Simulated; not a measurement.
**Cu2S: a single-point run**

Wanted: a converged single-point run for Cu2S, and a check of what comes out. The structure is shown as the input types it. The cell is built on a prototype (antifluorite) and needn't be the phase found in nature.

Computed with an electronic-structure code (density functional or hybrid calculation with the settings of its input, plane waves (as first typed), unless a step's input says otherwise).

3 further runs of the same task are left out: 2 for a known fault of the program, 1 that didn't finish.

## 1. Starting point

The structure is cubic, space group Fm-3m (No. 225). Conventional cell: a = 5.529 Å, b = 5.529 Å, c = 5.529 Å, α = 90.00°, β = 90.00°, γ = 90.00°. S (site symmetry m-3m) has 8 Cu at 2.39 Å as nearest neighbours. Around Cu (site symmetry -43m) lie 4 S at 2.39 Å.

As a file:

```cif
data_structure
_symmetry_space_group_name_H-M 'Fm-3m'
_symmetry_Int_Tables_number 225
_cell_length_a 5.5292
_cell_length_b 5.5292
_cell_length_c 5.5292
_cell_angle_alpha 90.000
_cell_angle_beta 90.000
_cell_angle_gamma 90.000
_cell_volume 169.03
loop_
_atom_site_label
_atom_site_type_symbol
_atom_site_symmetry_multiplicity
_atom_site_Wyckoff_symbol
_atom_site_fract_x
_atom_site_fract_y
_atom_site_fract_z
_atom_site_occupancy
S1 S 4 a 0.00000 0.00000 0.00000 1
Cu1 Cu 8 c 0.25000 0.75000 0.75000 1
```

## 2. The calculation

The input, input.yaml:

```yaml
crystal:
  lattice:
    - [0.0, 2.7645764526, 2.7645764526]
    - [2.7645764526, 0.0, 2.7645764526]
    - [2.7645764526, 2.7645764526, 0.0]
  atoms:
    - { symbol: S, position: [0.0, 0.0, 0.0] }
    - { symbol: Cu, position: [0.25, 0.25, 0.25] }
    - { symbol: Cu, position: [0.75, 0.75, 0.75] }
kpoints:
  mp_grid: { grid: [1, 1, 1] }
hamiltonian:
  xc: r2scan
scf:
  occupations: { method: fermi_dirac, width: 0.02 }
  n_extra_bands: 4
output:
  forces: true
  stress: true
  eigenvalues: true
```

The run is started by

```bash
> dft run input.yaml --threads 4 --pin off --max-ram 3686MiB --backend cpu --events-out ev --progress --plain --runs-dir out
```

What happens when this is run?

This run ends as converged. It gives a pressure of 84 GPa, which is large; a structure far from rest gives such values too, whatever the setting.

Look at the input: kpoints.mp_grid.grid is [1, 1, 1]. One k-point can't sample the Brillouin zone of so small a cell.

Run again and compare: set kpoints.mp_grid.grid to [6, 6, 6].

Of two timed runs behind this (inputs of 3 atoms), the shorter took 0.91 s of wall time and the longer 1.8 s, on 4 threads (processor not recorded). Of these: r2SCAN single point, 1.8 s. The program was a development build.
